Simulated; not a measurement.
# TaC: frozen-core PAW against all-electron methods

```xyz
4
Lattice="3.7253 0.0000 0.0000 -1.8627 3.2262 0.0000 0.0000 0.0000 4.3914" Properties=species:S:1:pos:R:3 pbc="T T T"
Ta    0.0000    2.1508   -0.2723
Ta    1.8627    1.0754    1.9234
C     0.0000    2.1508    1.9234
C     1.8627    1.0754    4.1192
```

Atom numbers follow the list: Ta1, Ta2, C3, C4.

The structure comes from a relaxation in the same program, started in the wurtzite type, and has space group P6_3/mmc. Whether it is a known phase or the ground state wasn't checked. The relaxation left the symmetry of that type.

Spin–orbit coupling is left out, though it moves levels of the heavy atoms by tenths of an eV or more.

Levels of theory: DFT, PBE, PAW with the program's default frozen-core files, scalar-relativistic; DFT, PBE, all-electron PAW with datasets made for the crystal, scalar-relativistic; DFT, PBE, all-electron LAPW, scalar-relativistic.

For PAW: a Γ-centred 11×11×6 k mesh, Fermi–Dirac smearing of 0.03 eV, cutoff 420 eV, no spin polarisation. The crystal-made all-electron datasets (AE datasets) take a cutoff of 460 eV at this cell. LAPW targets a basis error of 0.5 meV/atom. The runs share mesh, smearing and spin set-up. Plane-wave (PAW) pressures include the program's estimate of the Pulay term.

Stress and pressure are positive in compression.

Spin–orbit coupling is left out, which moves gradients at and beside heavy atoms by some per cent and at worst by a factor of two.

In a metal, gradients converge slowly with the k mesh: the values move by tens of per cent from one mesh to another, at times in sign, so only the comparison on one mesh counts.

Levels count from the Fermi level.

```tsv
quantity	PAW	AE datasets	LAPW
pressure (GPa)	0.02	-0.11	-0.11
highest filled level at M (eV)	-0.318	-0.318	-0.318
lowest empty level at M (eV)	1.552	1.554	1.554
highest filled level at Γ (eV)	-0.082	-0.075	-0.075
lowest empty level at Γ (eV)	0.401	0.400	0.400
highest filled level at L (eV)	-3.701	-3.696	-3.696
lowest empty level at L (eV)	0.425	0.425	0.425
field gradient Vzz at Ta1 (10²¹ V/m²)	-27.22	-25.75	–
```

PAW's pressure differs from the LAPW value by +0.12 GPa. Datasets made for the crystal and LAPW share parts of one code, so their agreement isn't an independent check.

Run times: 3 timed runs behind this (inputs of 4 atoms) took 40 s to 1.9 min of wall time each, on one thread (processor not recorded). The program was a development build.
